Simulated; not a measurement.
Computed with an electronic-structure code, DFT PBE, scalar-relativistic, plane waves, PAW. Settings: cutoff 420 eV, Γ-centred meshes spaced at most about 0.3 Å⁻¹, and about 0.25 Å⁻¹ or finer for metals (2π included), Gaussian smearing. No spin polarisation.

Each guess is relaxed in cell and atoms at zero pressure, on a coarse mesh first where it starts far from rest and then on a converged one. The steps can't lower the symmetry of the start, but it can rise. Energies are static (0 K, no zero-point motion).

Two unrelaxed guesses for Sc4Si:

A.

```cif
data_structure
_symmetry_space_group_name_H-M 'Pm-3m'
_symmetry_Int_Tables_number 221
_cell_length_a 4.6459
_cell_length_b 4.6459
_cell_length_c 4.6459
_cell_angle_alpha 90.000
_cell_angle_beta 90.000
_cell_angle_gamma 90.000
_cell_volume 100.28
loop_
_atom_site_label
_atom_site_type_symbol
_atom_site_symmetry_multiplicity
_atom_site_Wyckoff_symbol
_atom_site_fract_x
_atom_site_fract_y
_atom_site_fract_z
_atom_site_occupancy
Sc1 Sc 1 a 0.00000 0.00000 0.00000 1
Sc2 Sc 3 d 0.50000 0.00000 0.00000 1
Si1 Si 1 b 0.50000 0.50000 0.50000 1
```

B.

```cif
data_structure
_symmetry_space_group_name_H-M 'Pm-3m'
_symmetry_Int_Tables_number 221
_cell_length_a 4.7033
_cell_length_b 4.7033
_cell_length_c 4.7033
_cell_angle_alpha 90.000
_cell_angle_beta 90.000
_cell_angle_gamma 90.000
_cell_volume 104.04
loop_
_atom_site_label
_atom_site_type_symbol
_atom_site_symmetry_multiplicity
_atom_site_Wyckoff_symbol
_atom_site_fract_x
_atom_site_fract_y
_atom_site_fract_z
_atom_site_occupancy
Sc1 Sc 3 c 0.00000 0.50000 0.50000 1
Sc2 Sc 1 b 0.50000 0.50000 0.50000 1
Si1 Si 1 a 0.00000 0.00000 0.00000 1
```

Task: Which guess leads to the lower structure, and by how much?

Result: Both fall into one structure. A: Pm-3m at 20.1 Å³/atom → Pm-3m at 24.5 Å³/atom; B: Pm-3m at 20.8 Å³/atom → Pm-3m at 24.5 Å³/atom. Conventional cell: a = 4.966 Å. Sc on a site of symmetry m-3m is surrounded by 6 Sc at 2.48 Å; Sc on a site of symmetry 4/mmm is surrounded by 2 Sc at 2.48 Å, 4 Si at 3.51 Å and 8 Sc at 3.51 Å; Si is surrounded by 12 Sc at 3.51 Å and 8 Sc at 4.30 Å.

Space group Pm-3m (No. 221). a = 4.966 Å, b = 4.966 Å, c = 4.966 Å, α = 90.00°, β = 90.00°, γ = 90.00°
```json
{"atom": "Sc", "site": "1a", "symmetry": "m-3m", "x": "0.0000", "y": "0.0000", "z": "0.0000"}
{"atom": "Sc", "site": "3d", "symmetry": "4/mm.m", "x": "0.5000", "y": "0.0000", "z": "0.0000"}
{"atom": "Si", "site": "1b", "symmetry": "m-3m", "x": "0.5000", "y": "0.5000", "z": "0.5000"}
```

Cells without such a test can be saddle points. Shaken at random and relaxed again, the end of A falls into a cell with space group P-1 (No. 2), 1.29 eV/atom lower and the lowest form computed, so it is a saddle point or a shallow minimum. Even the lowest of the cells shown lies +0.95 eV/atom against the elements. Some candidate types were left out of the draw beforehand, so a known form may be missing.
